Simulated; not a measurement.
**KCl: a single-point run**

Aim: a sound single-point run of KCl. The structure is shown as the input types it. The cell is built on a prototype (zincblende) and needn't be the phase found in nature.

Method: density functional or hybrid calculation with the settings of its input, plane waves (as first typed).

4 further runs of the same task are left out: 1 for a known fault of the program, 3 that didn't finish.

## Step 1: The starting structure

It takes space group F-43m (No. 216, cubic). The conventional cell has a = 7.015 Å, b = 7.015 Å, c = 7.015 Å, α = 90.00°, β = 90.00°, γ = 90.00°. Around K (site symmetry -43m) lie 4 Cl at 3.04 Å. Around Cl (site symmetry -43m) lie 4 K at 3.04 Å.

As a file:

```cif
data_structure
_symmetry_space_group_name_H-M 'F-43m'
_symmetry_Int_Tables_number 216
_cell_length_a 7.0146
_cell_length_b 7.0146
_cell_length_c 7.0146
_cell_angle_alpha 90.000
_cell_angle_beta 90.000
_cell_angle_gamma 90.000
_cell_volume 345.15
loop_
_atom_site_label
_atom_site_type_symbol
_atom_site_symmetry_multiplicity
_atom_site_Wyckoff_symbol
_atom_site_fract_x
_atom_site_fract_y
_atom_site_fract_z
_atom_site_occupancy
K1 K 4 a 0.00000 0.00000 0.00000 1
Cl1 Cl 4 d 0.25000 0.25000 0.75000 1
```

## Step 2: Input and run

input.yaml reads:

```yaml
crystal:
  lattice:
    - [0.0, 3.5072828324, 3.5072828324]
    - [3.5072828324, 0.0, 3.5072828324]
    - [3.5072828324, 3.5072828324, 0.0]
  atoms:
    - { symbol: K, position: [0.0, 0.0, 0.0] }
    - { symbol: Cl, position: [0.25, 0.25, 0.25] }
kpoints:
  mp_grid: { grid: [4, 4, 4] }
hamiltonian:
  xc: r2scan
scf:
  occupations: { method: fixed }
  n_extra_bands: 4
  convergence: { dr2_threshold: 1.0 }
  max_iter: 83
output:
  forces: true
  stress: true
  eigenvalues: true
```

Run with:

```console
> dft run input.yaml --threads 4 --pin off --max-ram 3686MiB --backend cpu --events-out ev --progress --plain --runs-dir out
```

What happens when this is run?

The program finished normally, with warnings (force scf threshold loose, stress scf threshold loose). Its log warns: «scf.convergence.dr2_threshold = 1e0 eV is looser than this run's default, which is 1e-7 eV or tighter. The error in the forces grows as the threshold's square root ...»

The threshold asked is loose, but the program put off the close and ended at dr2 = 2.3e-9, so little accuracy was lost here.

Run again and compare: delete scf.convergence.dr2_threshold (the default then holds).

Two timed runs behind this (inputs of 2 atoms) needed 4.4 s of wall time each, on 4 threads (processor not recorded). Of these: r2SCAN single point, 4.4 s. The program was a development build.
